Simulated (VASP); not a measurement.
# CdSe: gap renormalisation by q mesh

CdSe, F-43m (no. 216), 2 atoms in the cell. PBE, electron-phonon self-energy by perturbation theory (Fan-Migdal and Debye-Waller); PAW potentials Cd, Se (PBE set).

Variation: series of q meshes; Supercell: 2 × 2 × 2.

## Input

INCAR.step1:
```
  PREC = Accurate
  ENCUT = 360
  EDIFF = 1E-8
  LREAL = F
  LASPH = T
  LWAVE = F
  LCHARG = F
  ALGO = Normal
  NELM = 100
  ISMEAR = 0
  SIGMA = 0.01
  EFERMI = MIDGAP
  GGA = PE
  IBRION = 2
  ISIF = 3
  NSW = 60
  EDIFFG = -0.001
```

INCAR.step2, as INCAR.step1 but for:
```
- IBRION = 2
- ISIF = 3
- NSW = 60
- EDIFFG = -0.001
+ LEPSILON = T
```

INCAR.step3:
```
  PREC = Accurate
  ENCUT = 360
  EDIFF = 1E-6
  LREAL = F
  LASPH = T
  LWAVE = F
  LCHARG = F
  ALGO = Normal
  NELM = 100
  ISMEAR = 0
  SIGMA = 0.01
  EFERMI = MIDGAP
  GGA = PE
  IBRION = 6
  NFREE = 2
  POTIM = 0.015
  NSW = 1
  ELPH_POT_GENERATE = T
  ELPH_POT_LATTICE = 0.0000000000 3.0950472211 3.0950472211 3.0950472211 0.0000000000 3.0950472211 3.0950472211 3.0950472211 0.0000000000
  PHON_DIELECTRIC = 12.21347 0.00000 0.00000 0.00000 12.21347 0.00000 0.00000 0.00000 12.21347
  PHON_BORN_CHARGES = 2.39832 0.00000 0.00000 0.00000 2.39832 0.00000 0.00000 0.00000 2.39832 -2.39832 0.00000 0.00000 0.00000 -2.39832 0.00000 0.00000 0.00000 -2.39832
  KPAR = 2
```

INCAR.step4:
```
SYSTEM = CdSe
PREC = Accurate
ENCUT = 360
EDIFF = 1E-8
LREAL = .False.
LASPH = .True.
LWAVE = .False.
LCHARG = .False.
ALGO = Normal
NELM = 100
ISMEAR = 0
SIGMA = 0.01
EFERMI = MIDGAP
GGA = PE
ELPH_MODE = RENORM
ELPH_IGNORE_IMAG_PHONONS = .True.
ELPH_SELFEN_TEMPS = 0
ELPH_SELFEN_DELTA = 0.01
KPAR = 8
ELPH_NBANDS = -2
```

KPOINTS.step1:
```
k-points
0
Gamma
  9 9 9
```

KPOINTS.step3:
```
Automatic mesh
0
Gamma
  2 2 2
  0 0 0
```

KPOINTS.step4:
```
k-points
0
Gamma
  6 6 6
```

KPOINTS_ELPH.step4:
```
Automatic mesh
0
Gamma
  3 3 3
  0 0 0
```

KPOINTS_ELPH.step5:
```
Automatic mesh
0
Gamma
  4 4 4
  0 0 0
```

KPOINTS_ELPH.step6:
```
Automatic mesh
0
Gamma
  6 6 6
  0 0 0
```

KPOINTS_ELPH.step7:
```
Automatic mesh
0
Gamma
  7 7 7
  0 0 0
```

KPOINTS_ELPH.step8:
```
Automatic mesh
0
Gamma
  9 9 9
  0 0 0
```

POSCAR.step1:
```
CdSe
1.0
    0.0000000000      3.0702711986      3.0702711986
    3.0702711986      0.0000000000      3.0702711986
    3.0702711986      3.0702711986      0.0000000000
Cd Se
1 1
Direct
    0.0000000000      0.0000000000      0.0000000000
    0.2500000000      0.2500000000      0.2500000000
```

POSCAR.step2:
```
Cd Se
 1.0000000000000000
    -0.0000000000000000    3.0950472210943842    3.0950472210943842
     3.0950472210943842   -0.0000000000000000    3.0950472210943842
     3.0950472210943842    3.0950472210943842   -0.0000000000000000
 Cd  Se
   1   1
Direct
  0.0000000000000000  0.0000000000000000 -0.0000000000000000
  0.2500000000000001  0.2500000000000001  0.2499999999999999
```

POSCAR.step3:
```
Cd Se
 1.0000000000000000
     0.0000000000000000    6.1900944421887685    6.1900944421887685
     6.1900944421887685    0.0000000000000000    6.1900944421887685
     6.1900944421887685    6.1900944421887685    0.0000000000000000
 Cd  Se
   8   8
Direct
  0.0000000000000000  0.0000000000000000 -0.0000000000000000
  0.0000000000000001  0.0000000000000001  0.4999999999999999
  0.0000000000000001  0.4999999999999999 -0.0000000000000001
  0.0000000000000001  0.4999999999999999  0.4999999999999998
  0.4999999999999999  0.0000000000000000 -0.0000000000000000
  0.4999999999999999  0.0000000000000001  0.4999999999999998
  0.4999999999999999  0.4999999999999999 -0.0000000000000001
  0.5000000000000002  0.5000000000000002  0.4999999999999998
  0.1250000000000001  0.1250000000000001  0.1250000000000000
  0.1250000000000001  0.1250000000000001  0.6249999999999998
  0.1250000000000000  0.6250000000000000  0.1250000000000000
  0.1250000000000001  0.6250000000000002  0.6249999999999998
  0.6250000000000000  0.1250000000000001  0.1249999999999999
  0.6250000000000001  0.1250000000000001  0.6249999999999999
  0.6250000000000002  0.6250000000000002  0.1249999999999997
  0.6250000000000001  0.6250000000000001  0.6249999999999999
```

Commands (each step's output is kept before the next begins):
```
cat potpaw_PBE.64/Cd/POTCAR potpaw_PBE.64/Se/POTCAR > POTCAR
cp INCAR.step1 INCAR
cp KPOINTS.step1 KPOINTS
cp POSCAR.step1 POSCAR
mpirun -np 8 vasp_std > vasp.out
cp CONTCAR POSCAR
cp INCAR.step2 INCAR
cp POSCAR.step2 POSCAR
mpirun -np 8 vasp_std > vasp.out
cp INCAR.step3 INCAR
cp KPOINTS.step3 KPOINTS
cp POSCAR.step3 POSCAR
mpirun -np 8 vasp_std > vasp.out
cp CONTCAR_ELPH POSCAR
cp INCAR.step4 INCAR
cp KPOINTS.step4 KPOINTS
cp KPOINTS_ELPH.step4 KPOINTS_ELPH
mpirun -np 8 vasp_std > vasp.out
cp CONTCAR_ELPH POSCAR
cp KPOINTS_ELPH.step5 KPOINTS_ELPH
mpirun -np 8 vasp_std > vasp.out
cp CONTCAR_ELPH POSCAR
cp KPOINTS_ELPH.step6 KPOINTS_ELPH
mpirun -np 8 vasp_std > vasp.out
cp CONTCAR_ELPH POSCAR
cp KPOINTS_ELPH.step7 KPOINTS_ELPH
mpirun -np 8 vasp_std > vasp.out
cp CONTCAR_ELPH POSCAR
cp KPOINTS_ELPH.step8 KPOINTS_ELPH
mpirun -np 8 vasp_std > vasp.out
```

## Result

- Zero-point change of the fundamental gap on the finest mesh (meV): -11
- Zero-point change of the fundamental gap, extrapolated (meV): -13
- Zero-point change of the direct gap, extrapolated (meV): -13

Zero-point change of the gap by mesh:

| mesh | fundamental (meV) | direct (meV) |
|---|---|---|
| 3x3x3 | -9.0 | -9.0 |
| 4x4x4 | -8.8 | -8.8 |
| 6x6x6 | -9.7 | -9.7 |
| 7x7x7 | -10.0 | -10.0 |
| 9x9x9 | -10.7 | -10.7 |

Limits: Runs without spin-orbit coupling miss its shifts and splittings of the bands, which are large with heavy elements; points of the mesh where the interpolated phonons come out imaginary (near Gamma, with a small supercell) are skipped; the gap is that between points of the mesh, which can miss the true band edges, and the mesh isn't shown to be converged; the force constants come from a small supercell.

VASP 6.6.1 took 1126 s on 8 cores (Intel Xeon Platinum 8259CL @ 2.50GHz (Skylake/Cascade Lake)), a shared host.
